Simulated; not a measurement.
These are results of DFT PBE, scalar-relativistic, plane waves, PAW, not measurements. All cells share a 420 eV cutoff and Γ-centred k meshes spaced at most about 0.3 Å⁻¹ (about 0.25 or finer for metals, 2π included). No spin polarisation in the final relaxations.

These are static total energies at zero pressure. All come from trial cells, and lower structures may exist.

**Question.** Which of these relaxed structures of Ge2Pt3 is the lowest in energy?
A.

Space group Pm-3m (No. 221). a = 4.676 Å, b = 4.676 Å, c = 4.676 Å, α = 90.00°, β = 90.00°, γ = 90.00°
| atom | site | symmetry | x | y | z |
| --- | --- | --- | --- | --- | --- |
| Ge | 1b | m-3m | 0.5000 | 0.5000 | 0.5000 |
| Ge | 1a | m-3m | 0.0000 | 0.0000 | 0.0000 |
| Pt | 3d | 4/mm.m | 0.5000 | 0.0000 | 0.0000 |

B.

Space group P4/mmm (No. 123). a = 4.943 Å, b = 4.943 Å, c = 5.142 Å, α = 90.00°, β = 90.00°, γ = 90.00°
```csv
atom,site,symmetry,x,y,z
Ge,2h,4mm,0.5000,0.5000,0.2571
Pt,2e,mmm.,0.0000,0.5000,0.5000
Pt,1b,4/mmm,0.0000,0.0000,0.5000
```

**Answer.** A. It has space group Pm-3m (No. 221); the next, B, with space group P4/mmm (No. 123), lies 91 meV/atom higher. Counting Ge atoms around Pt (those within 1.25 times the shortest such distance or 1.15 times the sum of covalent radii; the shortest distance is added where it is long for a bond; a slash parts the counts of unlike sites), the lowest has Pt 2 and the next has Pt 4/8 from 3.7 Å. The next holds Ge–Ge chains (shortest 2.50 Å); in the lowest the shortest Ge–Ge distance is 4.05 Å. Even the lowest lies +0.43 eV/atom against the elements.

These runs have no spin–orbit coupling, which can matter for Pt. Cells relaxed within their symmetry can be saddle points. The part of the Crystallography Open Database at hand lists Ge2Pt3 in space group No. 62, which no cell shown has. Some candidate types were left out of the draw beforehand, so a known form may be missing.

Timing: of two of the runs behind this (PBE cell relaxation; inputs of 5 atoms), the shorter took 14 s of wall time and the longer 30 s, on one thread of AMD EPYC 9R45 (Zen 5). Launch command: `dft run input.yaml --threads 1 --pin off --max-ram 2560MiB --backend cpu --events-out ev --progress --plain --runs-dir out`. The hosts were shared with other jobs. The program was a development build.
